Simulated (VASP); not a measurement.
Crystal: ZnCdTeSe (an interface model).

```
CELL_PARAMETERS angstrom
4.30557 0.00000 0.00000
0.00000 6.08900 0.00000
0.00000 0.00000 17.15766
ATOMIC_POSITIONS crystal
Cd 0.00000 0.01654 0.00005
Cd 0.50000 0.52201 0.12256
Cd 0.00000 0.02201 0.25244
Cd 0.50000 0.51654 0.37495
Se 0.50000 0.26822 0.99757
Se 0.00000 0.77086 0.12677
Se 0.50000 0.27086 0.24823
Se 0.00000 0.76822 0.37743
Zn 0.00000 0.98217 0.49790
Zn 0.50000 0.48066 0.62735
Zn 0.00000 0.98066 0.74765
Zn 0.50000 0.48217 0.87710
Te 0.50000 0.22977 0.50255
Te 0.00000 0.72976 0.62298
Te 0.50000 0.22976 0.75202
Te 0.00000 0.72977 0.87245
```

The cell was built by a generator and needn't be a form met in nature.

Base run:

- Program: VASP 6.6.1
- Functional: PBE
- Potentials or basis: VASP PAW PBE potentials, release 64 (Cd, Se, Zn, Te)
- Cutoff: 520 eV
- k mesh: 6 × 4 × 1
- Occupations: gaussian, width 0.02 eV
- Spin: no spin polarisation

Its results: band gap on the k mesh 0.65 eV, direct; pressure 2.8 GPa; largest force 0.030 eV/Å.

Problem. The run is repeated on the same cell with these changes: functional from PBE to r2SCAN; further incar settings from LREAL = Auto; ALGO = Fast; EDIFF = 1e-07; NBANDS = 86 to LREAL = Auto; ALGO = Normal; EDIFF = 1e-07; NBANDS = 86. What comes out?

Solution. Band gap on the k mesh 1.12 eV, direct; pressure 1.2 GPa; largest force 0.060 eV/Å.

Caveats: spin-orbit coupling is left out, which moves the levels of the heavy elements; the PAW data sets were made with another functional, which shifts forces and pressure a little (some runs).

Wall time of the runs with 16 atoms in the input: PBE single point, 15 min; r2SCAN single point, 54 min. They ran on one MPI rank of Intel Xeon Platinum 8375C (Ice Lake). Launch command: `mpirun -np 1 vasp_std > vasp.out`. Each time covers all that its run computed. The hosts were shared with other jobs.
